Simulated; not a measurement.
**Two states of GdSi₂Ru₃**

```yaml
crystal:
  lattice:
    - [5.62069, -0.11298, 0.13142]
    - [-2.90819, 5.11819, -0.10481]
    - [0.07235, -0.02486, 3.12608]
  atoms:
    - { symbol: Gd, position: [0.00545, 0.05015, 0.02522] }
    - { symbol: Si, position: [0.29820, 0.69444, 0.05047] }
    - { symbol: Si, position: [0.64218, 0.31308, 0.99723] }
    - { symbol: Ru, position: [0.46995, 0.98076, 0.50314] }
    - { symbol: Ru, position: [0.50155, 0.49805, 0.47550] }
    - { symbol: Ru, position: [0.99152, 0.50043, 0.45466] }
```

Level: PBE; 420 eV; 4×4×6 (shifted by 0.5, 0, 0 steps) mesh; methfessel-paxton occupations (width 0.0228 eV); the program, fixed geometry.

State A: Gd1 up (collinear spin). State B: no moments (no spin polarisation).

Task: Which state is lower, and how do they differ?

Result: State A is lower by 1262.4 meV an atom at zero smearing.

```json
{"state": "A", "free energy (meV/atom)": "0.0", "largest moment in a small sphere (μB)": "6.95", "net moment (μB/cell)": "7.06", "gap on mesh (eV)": "metal", "pressure (GPa)": "35.8", "largest force (eV/Å)": "10.29"}
{"state": "B", "free energy (meV/atom)": "1262.5", "largest moment in a small sphere (μB)": "0.00", "net moment (μB/cell)": "0.00", "gap on mesh (eV)": "metal", "pressure (GPa)": "34.6", "largest force (eV/Å)": "10.24"}
```

Origin: a cell with some sites substituted, so it need not be a known compound. Caveats: the k mesh is coarse if the cell is a metal; atoms or cell far from equilibrium; f shells without a U or exact exchange are poorly placed; open f shell without moments.

Run times: of two timed runs behind this (inputs of 6 atoms), the shorter took 1.9 min of wall time and the longer 2.3 min, on one thread of Arm Neoverse V1. Launch command: `dft run input.yaml --threads 1 --pin off --max-ram 2560MiB --backend cpu --events-out ev --progress --plain --runs-dir out`. The hosts were shared with other jobs. The program was a development build.
